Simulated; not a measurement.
# The perfect armchair MoS2 nanoribbon (N = 6, bare edges), part 2 of 3

Wanted: the relaxed geometry and the bands of the armchair MoS2 nanoribbon (N = 6, bare edges).

DFT PBE, plane waves, PAW; relaxation of a wire's period (the session's first sound run).

So far. Step 2 (The relaxed wire): The cell's length comes to 5.446 Å with no moment.

## Step 3: The perfect wire

This step: DFT PBE, plane waves, PAW; bands of a perfect wire.

At the relaxed period the bands are computed along the axis; those that cross an energy going forward count the channels that a perfect wire would open there.

Input file input.yaml:

```yaml
crystal:
  lattice:
    - [14.95, 0.0, 0.0]
    - [0.0, 10.12, 0.0]
    - [0.0, 0.0, 5.4455981265]
  atoms:
    - { symbol: Mo, position: [0.245679698, 0.5, 0.01956843] }
    - { symbol: Mo, position: [0.446487162, 0.5, 0.994480729] }
    - { symbol: Mo, position: [0.665677897, 0.5, 0.008887005] }
    - { symbol: S, position: [0.227560747, 0.653532647, 0.324525747] }
    - { symbol: S, position: [0.227560747, 0.346467353, 0.324525747] }
    - { symbol: S, position: [0.443734739, 0.651833664, 0.334771423] }
    - { symbol: S, position: [0.443734739, 0.348166336, 0.334771423] }
    - { symbol: S, position: [0.658451744, 0.658478972, 0.329234747] }
    - { symbol: S, position: [0.658451744, 0.341521028, 0.329234747] }
    - { symbol: Mo, position: [0.334322103, 0.5, 0.508887005] }
    - { symbol: Mo, position: [0.553512838, 0.5, 0.494480729] }
    - { symbol: Mo, position: [0.754320302, 0.5, 0.51956843] }
    - { symbol: S, position: [0.341548256, 0.658478972, 0.829234747] }
    - { symbol: S, position: [0.341548256, 0.341521028, 0.829234747] }
    - { symbol: S, position: [0.556265261, 0.651833664, 0.834771423] }
    - { symbol: S, position: [0.556265261, 0.348166336, 0.834771423] }
    - { symbol: S, position: [0.772439253, 0.653532647, 0.824525747] }
    - { symbol: S, position: [0.772439253, 0.346467353, 0.824525747] }
kpoints:
  mp_grid: { grid: [1, 1, 15] }
  band_path: { path: ["Γ", Z], npoints: 90 }
scf:
  occupations: { method: fermi_dirac, width: 0.05 }
hamiltonian:
  xc: pbe
output:
  dos: { e_range: [-5, 4] }
  write_potential: true
  write_density: true
  volumetric_format: npy
```

Run with:

```console
$ dft run input.yaml --threads 4 --pin off --max-ram 16384MiB --backend cpu --events-out ev --progress --plain --runs-dir out
```

Numbers of over 12 decimals in the logs are rounded to 6 here.

Log:

```text
[...]
Crystal: 18 atoms, lattice volume = 823.886 Å³
Basis set: ecut = 420 eV, 16067 PW (Γ)
Bands: 96, of which v1, the nominal top of the filled ones, is band 78 counted from 1 (77 counted from 0)
Symmetry: 4 space group operations
[...]
k-points: 8 of 15 (time reversal used)
[...]
SCF iter   1: F=—  HF=-40569.135711 eV  |F-HF|=—  |Δ(HF+E_count)|=         —  Δρ=9.24e-3  dr2=8.96e-1  ethr=1.77e-3  ⟨swp⟩=7.8  Hψ=3338  notcnv=0  defer=8
[...]
SCF iter  11: F=-40569.043819 eV  HF=-40569.043820 eV  |F-HF|=1.83e-8  |Δ(HF+E_count)|=   1.33e-7  Δρ=1.53e-6  dr2=4.10e-8  ethr=6.41e-11  ⟨swp⟩=9.1  Hψ=2855  notcnv=0
SCF 1 converged in 11 iterations: F = -40569.043819 eV  dr2 = 4.10e-8
[...]
NSCF: frozen V_eff on 91 k-points
WARN: The output density's exchange-correlation potential varies sharply where the density is thin. Do not read a vacuum level from v_tot or v_xc, or from such a field of the output density. On a cell that repeats whose density bears no net charge and no dipole along the vacuum's axis use v_es (v_loc + v_h of the components); under efield.dipole_correction with no amplitude use v_es + v_field, which holds any externa [...]
SCF converged after 11 iterations
Free energy (F): -40569.043819 eV
[...]
Internal energy: -40569.037678 eV  (E = F + TS)
E sigma→0 (E₀):  -40569.040749 eV
Entropy (-TS):   -0.006142 eV (-0.341 meV/atom)
Fermi energy:    1.035154 eV
[...]
--- Band table (eV; the first three rows and the last of 8) ---
  k-point 0: bands = [... 74 lower, 0.4465, 0.5452, 0.6473, 0.8331, 1.3022, 1.3294, 1.3632, 1.4222, ... 14 higher]
  k-point 1: bands = [... 74 lower, 0.4459, 0.5515, 0.6374, 0.8230, 1.3222, 1.3266, 1.3807, 1.4269, ... 14 higher]
  k-point 2: bands = [... 74 lower, 0.4463, 0.5703, 0.6107, 0.7898, 1.3051, 1.3969, 1.4359, 1.4384, ... 14 higher]
  k-point 7: bands = [... 74 lower, 0.5186, 0.5503, 0.5850, 0.5918, 1.4023, 1.4357, 1.8499, 1.8812, ... 14 higher]
```

It took 2.2 min on 4 threads of Arm Neoverse V2, shared host; peak memory 4.1 GiB.

The column dr2 measures how far the density is from self-consistency, as an energy; F and HF (Harris–Foulkes) agree once it is small.

Numbers from this step:

```
energy at zero smearing : -40569.0407 eV
band gap                : 0.4565 eV
```

Electronic bands along the path, in eV, zero at the Fermi level; v1 is the highest filled band, c1 the lowest empty one:

```
  point     v4     v3     v2     v1    c1    c2    c3    c4
      Γ  -0.59  -0.49  -0.39  -0.20  0.27  0.29  0.33  0.39
halfway  -0.58  -0.47  -0.43  -0.34  0.26  0.43  0.55  0.57
      Z  -0.50  -0.50  -0.45  -0.45  0.39  0.39  0.84  0.84
```

The gap is 0.456 eV, with spin left out.

On this path the gap is indirect, 0.46 eV, with the valence top at Γ and the conduction bottom between Γ and Z. The least direct gap is 0.47 eV.

## Step 4: Strain along the wire, period over the relaxed period 0.96, k-mesh 1×1×12

This step: DFT PBE, plane waves, PAW; relaxation at a fixed period.

The period is set to 0.96 times the relaxed one and the atoms relax within it: strain changes bond lengths and angles, which shifts the bands against each other. Against the first PBE run of this kind, the mesh along the wire has 12 points against 15.

The cell differs from the one that the last finished run ended in (c 5.446 → 5.228 Å).

input.yaml: that of step 3 with these lines changed.

```diff
@@ -4,5 +4,5 @@
     - [0.0, 10.12, 0.0]
-    - [0.0, 0.0, 5.4455981265]
+    - [0.0, 0.0, 5.2277742014]
   atoms:
-    - { symbol: Mo, position: [0.245679698, 0.5, 0.01956843] }
+    - { symbol: Mo, position: [0.245679698, 0.5, 0.01956843], spin: 0.3 }
     - { symbol: Mo, position: [0.446487162, 0.5, 0.994480729] }
@@ -17,3 +17,3 @@
     - { symbol: Mo, position: [0.553512838, 0.5, 0.494480729] }
-    - { symbol: Mo, position: [0.754320302, 0.5, 0.51956843] }
+    - { symbol: Mo, position: [0.754320302, 0.5, 0.51956843], spin: 0.3 }
     - { symbol: S, position: [0.341548256, 0.658478972, 0.829234747] }
@@ -24,4 +24,6 @@
     - { symbol: S, position: [0.772439253, 0.346467353, 0.824525747] }
+magnetization:
+  spin_polarized: true
 kpoints:
-  mp_grid: { grid: [1, 1, 15] }
+  mp_grid: { grid: [1, 1, 12] }
   band_path: { path: ["Γ", Z], npoints: 90 }
@@ -31,6 +33,6 @@
   xc: pbe
+relax:
+  max_steps: 40
+  f_tol: 0.02
 output:
-  dos: { e_range: [-5, 4] }
-  write_potential: true
-  write_density: true
-  volumetric_format: npy
+  stress: true
```

Log:

```text
Warning: output.stress: scf.convergence.dr2_threshold = 1e-7 eV (the SCF's general default) is looser than the 1.8e-9 eV advised for a printed stress (1e-10 eV for each atom of the cell: 18). What an SCF threshold leaves in a stress goes as its square root, and in the free energy as the threshold itself, and one threshold admits the most on a small cell: [figures from the program's tests cut] Every solve of this run  [...]
[...]
Crystal: 18 atoms, lattice volume = 790.931 Å³
Basis set: ecut = 420 eV, 15465 PW (Γ), exchange–correlation on 200×144×72 points (8 copies of the dense FFT grid, shifted against one another)
Bands: 97, of which v1, the nominal top of the filled ones, is band 78 counted from 1 (77 counted from 0)
Symmetry: 4 space group operations
[...]
k-points: 7 of 12 (time reversal used)
[...]
Starting moments: Σ|m| = 0.6 μB on 2 of 18 sites
[...]
SCF iter   1: F=—  HF=-40578.286307 eV  |F-HF|=—  |Δ(HF+E_count)|=         —  Δρ=2.89e-2 (↑2.89e-2 ↓2.78e-2)  dr2=4.00e1  dr2_m=1.37e-2  M=0.032 μB ∫|m|=0.471 μB  β_m=0.30  ethr=3.10e-3  ⟨swp⟩=7.1  Hψ=5985  notcnv=0
[...]
SCF iter  14: F=-40568.616298 eV  HF=-40568.616298 eV  |F-HF|=2.32e-7  |Δ(HF+E_count)|=   1.75e-8  Δρ=1.76e-6 (↑1.76e-6 ↓9.65e-7)  dr2=2.49e-7  dr2_m=2.65e-9  M=0.000 μB ∫|m|=0.000 μB  ethr=3.96e-10  ⟨swp⟩=1.0  Hψ=3269  notcnv=0
[...]
SCF 1 converged in 14 iterations: F = -40568.616298 eV  dr2 = 2.49e-7
[...]
relax step   1: F+E_penalty+E_count = -40568.61629803 eV  Δ(F+E_penalty+E_count) = +0.000e0 eV  max|allowed force component| = 1.043e0 eV/Å  Δτ_max = 0.0000 Å  (14 SCF iters, dr2 threshold 1.00e-5 eV, accepted)
[...]
SCF iter  10: F=-40568.771537 eV  HF=-40568.771554 eV  |F-HF|=1.67e-5  |Δ(HF+E_count)|=   1.56e-5  Δρ=1.37e-5 (↑1.37e-5 ↓1.33e-5)  dr2=1.80e-5  dr2_m=4.53e-10  M=-0.000 μB ∫|m|=0.000 μB  ethr=4.28e-9  ⟨swp⟩=1.7  Hψ=4117  notcnv=0
[...]
SCF 2 converged in 10 iterations: F = -40568.771537 eV  dr2 = 1.80e-5
relax step   2: F+E_penalty+E_count = -40568.77153719 eV  Δ(F+E_penalty+E_count) = -1.552e-1 eV  max|allowed force component| = 4.374e-1 eV/Å  Δτ_max = 0.1538 Å  (10 SCF iters, dr2 threshold 6.80e-5 eV, accepted)
SCF iter   1: F=—  HF=-40568.820993 eV  |F-HF|=—  |Δ(HF+E_count)|=         —  Δρ=1.88e-3 (↑1.88e-3 ↓1.87e-3)  dr2=1.01e-1  dr2_m=7.23e-4  M=-0.000 μB ∫|m|=0.012 μB  β_m=0.30  ethr=1.17e-3  ⟨swp⟩=4.0  Hψ=3078  notcnv=0  defer=116
[...]
SCF iter  10: F=-40568.809825 eV  HF=-40568.809833 eV  |F-HF|=8.49e-6  |Δ(HF+E_count)|=   3.61e-6  Δρ=9.73e-6 (↑9.38e-6 ↓9.73e-6)  dr2=9.05e-6  dr2_m=3.14e-10  M=-0.000 μB ∫|m|=0.000 μB  ethr=6.57e-10  ⟨swp⟩=1.4  Hψ=4157  notcnv=0
[...]
SCF 3 converged in 10 iterations: F = -40568.809825 eV  dr2 = 9.05e-6
relax step   3: F+E_penalty+E_count = -40568.80982477 eV  Δ(F+E_penalty+E_count) = -3.829e-2 eV  max|allowed force component| = 1.905e-1 eV/Å  Δτ_max = 0.0652 Å  (10 SCF iters, dr2 threshold 1.20e-5 eV, accepted)
[...]
relax step   4: F+E_penalty+E_count = -40568.81373650 eV  Δ(F+E_penalty+E_count) = -3.912e-3 eV  max|allowed force component| = 1.039e-1 eV/Å  Δτ_max = 0.0072 Å  (7 SCF iters, dr2 threshold 6.38e-6 eV, accepted)
[...]
relax step   5: F+E_penalty+E_count = -40568.81519599 eV  Δ(F+E_penalty+E_count) = -1.459e-3 eV  max|allowed force component| = 3.800e-2 eV/Å  Δτ_max = 0.0092 Å  (8 SCF iters, dr2 threshold 2.05e-6 eV, accepted)
[...]
relax step   6: F+E_penalty+E_count = -40568.81553917 eV  Δ(F+E_penalty+E_count) = -3.432e-4 eV  max|allowed force component| = 3.214e-2 eV/Å  Δτ_max = 0.0055 Å  (10 SCF iters, accepted)
SCF iter   1: F=—  HF=-40568.815765 eV  |F-HF|=—  |Δ(HF+E_count)|=         —  Δρ=3.98e-5 (↑3.98e-5 ↓3.86e-5)  dr2=3.12e-5  dr2_m=1.12e-7  M=-0.000 μB ∫|m|=0.000 μB  β_m=0.65  ethr=2.32e-7  ⟨swp⟩=2.0  Hψ=2436  notcnv=0  defer=116
[...]
SCF iter   7: F=-40568.815614 eV  HF=-40568.815614 eV  |F-HF|=1.69e-8  |Δ(HF+E_count)|=   1.47e-9  Δρ=5.36e-7 (↑5.36e-7 ↓5.32e-7)  dr2=2.02e-8  dr2_m=4.61e-13  M=-0.000 μB ∫|m|=0.000 μB  ethr=2.81e-11  ⟨swp⟩=2.0  Hψ=4191  notcnv=0
[...]
SCF 7 converged in 7 iterations: F = -40568.815614 eV  dr2 = 2.02e-8
relax step   7: F+E_penalty+E_count = -40568.81561416 eV  Δ(F+E_penalty+E_count) = -7.499e-5 eV  max|allowed force component| = 1.949e-3 eV/Å  Δτ_max = 0.0016 Å  (7 SCF iters, accepted)
[...]
the band table was solved once a step of the walk had ended and its energy, with any forces and stress, was formed, with the checks that follow a solve (6881 applications of the Hamiltonian). They found nothing against the state; the energy, forces and stress were not computed again (output.eigenvalues in the input reference)
[...]
SCF converged after 7 iterations
Magnetization: -0.0000 μB (78.0000 up, 78.0000 down)
Absolute magnetization: 0.0000 μB (∫|ρ↑−ρ↓|, with the PAW one-centre terms)
[...]
Per-site moments (μB) at R_I (Å): [(-4.5782427873379514e-7, 0.949034), (2.4371935816787267e-8, 0.980099), (2.648913364942681e-7, 0.971042), (5.526747272638082e-8, 0.949034), (5.5267472722460314e-8, 0.949034), (-9.811510592507714e-9, 0.980099), (-9.811510556423738e-9, 0.980099), (4.2398908505334786e-8, 0.971042), (4.2398908490789344e-8, 0.971042), (2.64891336459991e-7, 0.971042), (2.437193586040688e-8, 0.980099), (-4.5782427869490695e-7, 0.949034), (4.23989085193361e-8, 0.971042), (4.2398908505435206e-8, 0.971042), (-9.811510547519882e-9, 0.980099), (-9.811510539119403e-9, 0.980099), (5.526747274241017e-8, 0.949034), (5.526747273539892e-8, 0.949034)]
Free energy (F): -40568.815614 eV
[...]
Internal energy: -40568.808778 eV  (E = F + TS)
E sigma→0 (E₀):  -40568.812196 eV
Entropy (-TS):   -0.006837 eV (-0.380 meV/atom)
Fermi energy:    1.311284 eV
[...]
--- Forces (eV/Å), atoms counted from 1 ---
  atom   1  Mo    -0.00139290     0.00000000    -0.00077887
  atom   2  Mo     0.00002998     0.00000000    -0.00159733
  atom   3  Mo    -0.00000719     0.00000000     0.00194661
  atom   4  S      0.00077994     0.00078455     0.00036921
  atom   5  S      0.00077994    -0.00078455     0.00036921
  atom   6  S     -0.00068553     0.00010491     0.00049099
  atom   7  S     -0.00068553    -0.00010491     0.00049099
  atom   8  S     -0.00003027    -0.00069676    -0.00065397
  atom   9  S     -0.00003027     0.00069676    -0.00065397
  atom  10  Mo     0.00000719     0.00000000     0.00194661
  atom  11  Mo    -0.00002998     0.00000000    -0.00159733
  atom  12  Mo     0.00139290     0.00000000    -0.00077887
  atom  13  S      0.00003027    -0.00069676    -0.00065397
  atom  14  S      0.00003027     0.00069676    -0.00065397
  atom  15  S      0.00068553     0.00010491     0.00049099
  atom  16  S      0.00068553    -0.00010491     0.00049099
  atom  17  S     -0.00077994     0.00078455     0.00036921
  atom  18  S     -0.00077994    -0.00078455     0.00036921
  max |Σ_I F_I| component: 3.43e-5 eV/Å
--- Stress (GPa, compression-positive) ---
       -0.013905       0.000000       0.000000
        0.000000       0.039240       0.000000
        0.000000       0.000000       2.202083
  P = ⅓ Tr σ = 0.7425 GPa (7.425 kbar)
--- Band table (eV; the first three rows and the last of 14) ---
  k-point 0 ↑: bands = [... 74 lower, 0.8424, 0.8839, 0.9887, 1.1360, 1.5190, 1.5926, 1.6258, 1.7697, ... 15 higher]
  k-point 1 ↑: bands = [... 74 lower, 0.8381, 0.8917, 0.9504, 1.1011, 1.5765, 1.6086, 1.6306, 1.7673, ... 15 higher]
  k-point 2 ↑: bands = [... 74 lower, 0.8257, 0.8570, 0.9113, 1.0018, 1.5753, 1.7182, 1.7444, 1.7631, ... 15 higher]
  k-point 6 ↓: bands = [... 74 lower, 0.6682, 0.6682, 0.7973, 0.7973, 1.7295, 1.7295, 2.1279, 2.1279, ... 15 higher]
--- Relaxed structure (7 steps of the walk, 7 accepted, 0 SCFs on fresh bases) ---
  F+E_penalty+E_count = -40568.81561416 eV   max|allowed force component| = 1.949e-3 eV/Å
  atoms:
    - { symbol: Mo, position: [0.240355, 0.5, 0.00702177] }
    - { symbol: Mo, position: [0.446011, 0.5, 0.993311] }
    - { symbol: Mo, position: [0.667179, 0.5, 0.00470864] }
    - { symbol: S, position: [0.221919, 0.652755, 0.328669] }
    - { symbol: S, position: [0.221919, 0.347245, 0.328669] }
    - { symbol: S, position: [0.443672, 0.653736, 0.336754] }
    - { symbol: S, position: [0.443672, 0.346264, 0.336754] }
    - { symbol: S, position: [0.660561, 0.659430, 0.332057] }
    - { symbol: S, position: [0.660561, 0.340570, 0.332057] }
    - { symbol: Mo, position: [0.332821, 0.5, 0.504709] }
    - { symbol: Mo, position: [0.553989, 0.5, 0.493311] }
    - { symbol: Mo, position: [0.759645, 0.5, 0.507022] }
    - { symbol: S, position: [0.339439, 0.659430, 0.832057] }
    - { symbol: S, position: [0.339439, 0.340570, 0.832057] }
    - { symbol: S, position: [0.556328, 0.653736, 0.836754] }
    - { symbol: S, position: [0.556328, 0.346264, 0.836754] }
    - { symbol: S, position: [0.778081, 0.652755, 0.828669] }
    - { symbol: S, position: [0.778081, 0.347245, 0.828669] }
```

Wall time 6.7 min (4 threads); peak memory 6.3 GiB.

The steps of the relaxation:

```
step  energy less that of the first step (eV)  largest force component (eV/Å)
   1                                   0.0000                          1.0429
   2                                  -0.1552                          0.4374
   3                                  -0.1935                          0.1905
   4                                  -0.1974                          0.1039
   5                                  -0.1989                          0.0380
   6                                  -0.1992                          0.0321
   7                                  -0.1993                          0.0019
```

Forces are held to the 4 operations that the run works with; a distortion that breaks them can't arise in this run.

The atoms that moved most (Å):

```
atom      dx      dy      dz  length
 Mo1  -0.080   0.000  -0.066   0.103
Mo12   0.080   0.000  -0.066   0.103
  S5  -0.084   0.008   0.022   0.087
  S4  -0.084  -0.008   0.022   0.087
 S18   0.084   0.008   0.022   0.087
 S17   0.084  -0.008   0.022   0.087
  S9   0.032  -0.010   0.015   0.036
  S8   0.032   0.010   0.015   0.036
```

Final coordinates:

```xyz
18
Lattice="14.9500 0.0000 0.0000 0.0000 10.1200 0.0000 0.0000 0.0000 5.2278" Properties=species:S:1:pos:R:3
Mo    3.5933    5.0600    0.0367
Mo    6.6679    5.0600    5.1928
Mo    9.9743    5.0600    0.0246
S     3.3177    6.6059    1.7182
S     3.3177    3.5141    1.7182
S     6.6329    6.6158    1.7605
S     6.6329    3.5042    1.7605
S     9.8754    6.6734    1.7359
S     9.8754    3.4466    1.7359
Mo    4.9757    5.0600    2.6385
Mo    8.2821    5.0600    2.5789
Mo   11.3567    5.0600    2.6506
S     5.0746    6.6734    4.3498
S     5.0746    3.4466    4.3498
S     8.3171    6.6158    4.3744
S     8.3171    3.5042    4.3744
S    11.6323    6.6059    4.3321
S    11.6323    3.5141    4.3321
```

Numbers from this step:

```yaml
energy_at_zero_smearing: -40568.8122 eV
band_gap: 0.383 eV
```

The gap is 0.383 eV, against 0.456 eV under PBE at the relaxed period, with no moment.

## Step 5: Strain along the wire, period over the relaxed period 0.98, k-mesh 1×1×12

The period is set to 0.98 times the relaxed one and the atoms relax within it: strain changes bond lengths and angles, which shifts the bands against each other. Against the first PBE run of this kind, the mesh along the wire has 12 points against 15.

The cell differs from the one that the last finished run ended in (c 5.228 → 5.337 Å).

input.yaml: that of step 4 with these lines changed.

```diff
@@ -4,3 +4,3 @@
     - [0.0, 10.12, 0.0]
-    - [0.0, 0.0, 5.2277742014]
+    - [0.0, 0.0, 5.3366861639]
   atoms:
```

Log:

```text
[...]
Crystal: 18 atoms, lattice volume = 807.409 Å³
Basis set: ecut = 420 eV, 15713 PW (Γ), exchange–correlation on 200×144×72 points (8 copies of the dense FFT grid, shifted against one another)
Bands: 97, of which v1, the nominal top of the filled ones, is band 78 counted from 1 (77 counted from 0)
[...]
- { symbol: Mo, position: [0.756784, 0.5, 0.513975] }
    - { symbol: S, position: [0.340651, 0.659035, 0.830594] }
    - { symbol: S, position: [0.340651, 0.340965, 0.830594] }
    - { symbol: S, position: [0.556297, 0.652761, 0.835518] }
    - { symbol: S, position: [0.556297, 0.347239, 0.835518] }
    - { symbol: S, position: [0.775063, 0.653276, 0.826535] }
    - { symbol: S, position: [0.775063, 0.346724, 0.826535] }
[key lines of the parts left out:]
SCF converged after 2 iterations
Magnetization: 0.0000 μB (78.0000 up, 78.0000 down)
Free energy (F): -40568.985769 eV
Fermi energy:    1.169796 eV
P = ⅓ Tr σ = 0.3849 GPa (3.849 kbar)
```

Wall time 6.1 min (4 threads); peak memory 6.4 GiB; 24 min of CPU time.

Relaxation path:

```
step  energy less that of the first step (eV)  largest force component (eV/Å)
   1                                   0.0000                          0.4878
   2                                  -0.0337                          0.2257
   3                                  -0.0447                          0.0905
   4                                  -0.0455                          0.0532
   5                                  -0.0459                          0.0126
   6                                  -0.0459                          0.0127
```

Forces are held to the 4 operations that the run works with; a distortion that breaks them can't arise in this run.

The atoms that moved most (Å):

```
atom      dx      dy      dz  length
 Mo1  -0.037   0.000  -0.030   0.047
Mo12   0.037   0.000  -0.030   0.047
  S5  -0.039   0.003   0.011   0.041
  S4  -0.039  -0.003   0.011   0.041
 S18   0.039   0.003   0.011   0.041
 S17   0.039  -0.003   0.011   0.041
 S14  -0.013  -0.006   0.007   0.016
 S13  -0.013   0.006   0.007   0.016
```

The relaxed structure:

```xyz
18
Lattice="14.9500 0.0000 0.0000 0.0000 10.1200 0.0000 0.0000 0.0000 5.3367" Properties=species:S:1:pos:R:3
Mo    3.6361    5.0600    0.0746
Mo    6.6718    5.0600    5.3032
Mo    9.9632    5.0600    0.0374
S     3.3628    6.6112    1.7426
S     3.3628    3.5088    1.7426
S     6.6334    6.6059    1.7906
S     6.6334    3.5141    1.7906
S     9.8573    6.6694    1.7643
S     9.8573    3.4506    1.7643
Mo    4.9868    5.0600    2.7057
Mo    8.2782    5.0600    2.6348
Mo   11.3139    5.0600    2.7429
S     5.0927    6.6694    4.4326
S     5.0927    3.4506    4.4326
S     8.3166    6.6059    4.4589
S     8.3166    3.5141    4.4589
S    11.5872    6.6112    4.4110
S    11.5872    3.5088    4.4110
```

The gap is 0.424 eV, against 0.456 eV under PBE at the relaxed period, with no moment.

[end of part 2 of 3]

[Logs are printed without paths, hosts, clocks, repeated set-up lines and the standing remarks that a program may print on its own settings, such as how far it seeks lower states.]

[Hosts, paths, dates, database ids (printed as entryN), source tags and the programs' standing remarks are cut or masked in the printed files.]
